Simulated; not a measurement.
Below is a relaxed structure of TaO2. The cell was found from a structure generator's guess, not taken from experiment.

These are results of DFT PBE+D3(BJ), scalar-relativistic, plane waves, PAW, not measurements. Cutoff 420 eV, Γ-centred mesh, Gaussian smearing, no spin polarisation.

```
CELL_PARAMETERS angstrom
3.03229 0.00000 0.00000
-1.51614 2.62604 0.00000
0.00000 0.00000 9.49582
ATOMIC_POSITIONS crystal
Ta 0.33333 0.66667 0.13054
Ta 0.66667 0.33333 0.63054
O 0.66667 0.33333 0.01254
O 0.00000 0.00000 0.24821
O 0.33333 0.66667 0.51254
O 0.00000 0.00000 0.74821
```

Formation energies are uncorrected and refer to the elements' standard structures at the same level (O₂ as a molecule).

Task: What space group does it have?

Result: P6_3mc (No. 186). Conventional cell: a = 3.032 Å, c = 9.496 Å. Ta is surrounded by 6 O at 2.08 Å and 6 Ta at 3.03 Å; around O on its first site lie 3 Ta at 2.08 Å; O on its second site is surrounded by 3 Ta at 2.08 Å.

Task: How far does it lie from the elements in energy?

Result: −2.29 eV/atom. A negative formation energy is needed for stability but isn't enough: competing phases decide.

Task: Is it a metal?

Result: Yes, bands cross the Fermi level on the 12×12×4 mesh.

Task: From what recipe could a structure generator have reached it?

Result: One such recipe: close-packed anion layers stacked ABCB, next cell at A, with sites between them filled layer by layer (P6_3mc, No. 186). Other recipes can lead to the same cell.

The last run used a 12×12×4 mesh (in the run's order of axes) for its 6-atom cell and Gaussian smearing of 0.10 eV. These runs have no spin–orbit coupling, which can matter for Ta. The cell is a metal run without spin, though a test with spin on the coarse mesh kept 1.0 μB a cell, so a magnetic state probably lies lower. Symmetry constrained the relaxation, so the result can be a saddle point.

Wall time of the runs with 6 atoms in the input, where recorded: PBE+D3(BJ) single point (3 runs), 1.5 to 5.2 s each; PBE+D3(BJ) cell relaxation (2 runs), 10 to 42 s each. They ran on one thread of Intel Xeon 6975P-C (Granite Rapids). Launch command: `dft run input.yaml --threads 1 --pin off --max-ram 2560MiB --backend cpu --events-out ev --progress --plain --runs-dir out`. Each time covers all that its run computed. The hosts were shared, so the times are rough. The program was a development build.
